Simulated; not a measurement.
Elements on the sites of an ideal fcc lattice, at a guessed lattice constant:

```xyz
12
Lattice="-4.3853 -4.3853 0.0000 0.0000 4.3853 4.3853 -4.3853 4.3853 -4.3853" Properties=species:S:1:pos:R:3 pbc="T T T"
Mg   -4.3853    2.1927   -2.1927
Mg   -2.1927    2.1926    0.0000
Mg    0.0000    2.1927    2.1927
Si   -6.5780    0.0000   -2.1927
Ca   -6.5780    2.1927    0.0000
Ti   -2.1927   -2.1927    0.0000
Ti   -2.1927    0.0000    2.1927
Ti   -4.3853    2.1926    2.1927
Ti   -2.1927    4.3853    2.1927
Ga    0.0000    0.0000    0.0000
Ga   -4.3853    0.0000    0.0000
Ga   -4.3853    4.3853    0.0000
```

Cell and atoms were relaxed without symmetry on coarser meshes and computed once more. Method: DFT r2SCAN, scalar-relativistic, plane waves, PAW.

Plane waves to 500 eV, a k mesh through Γ of 6×6×5 on the computed 12-atom cell and Gaussian smearing (0.10 eV); no spin polarisation.

The relaxation ran on 3×3×2 (shifted) and then 4×4×3 k points with a smearing of 0.1 eV, from sites shaken by 0.02 Å.

**Question.** What does the relaxation give?

**Answer.** A volume of 18.30 Å³/atom and no gap on the mesh. It lies 0.12 eV/atom below the elements' standard states (static lattices, no corrections for gases). The atoms leave their sites by 0.30 Å (root mean square) and 0.44 Å at most, and the cell stretches by up to 6.3 % at fixed volume.

```yaml
crystal:
  lattice:
    - [-4.34021, -3.91731, -0.12014]
    - [0.11606, 3.92271, 4.31232]
    - [-4.45584, 3.91480, -4.41849]
  atoms:
    - { symbol: Mg, position: [0.32859, 0.16138, 0.67163] }
    - { symbol: Mg, position: [0.15354, 0.36032, 0.36911] }
    - { symbol: Mg, position: [0.00487, 0.47873, 0.98268] }
    - { symbol: Si, position: [0.80385, 0.09808, 0.68438] }
    - { symbol: Ca, position: [0.85859, 0.62020, 0.64754] }
    - { symbol: Ti, position: [0.49786, 0.00762, 0.98279] }
    - { symbol: Ti, position: [0.50683, 0.53389, 0.04111] }
    - { symbol: Ti, position: [0.65173, 0.87238, 0.35366] }
    - { symbol: Ti, position: [0.17915, 0.86131, 0.27832] }
    - { symbol: Ga, position: [0.99444, 0.99679, 0.02008] }
    - { symbol: Ga, position: [0.64275, 0.34311, 0.29517] }
    - { symbol: Ga, position: [0.38557, 0.68160, 0.68271] }
```

Cost: 2 runs of about 31 core-minutes in all (earlier runs that led there not counted), on Arm Neoverse V2 (shared hosts).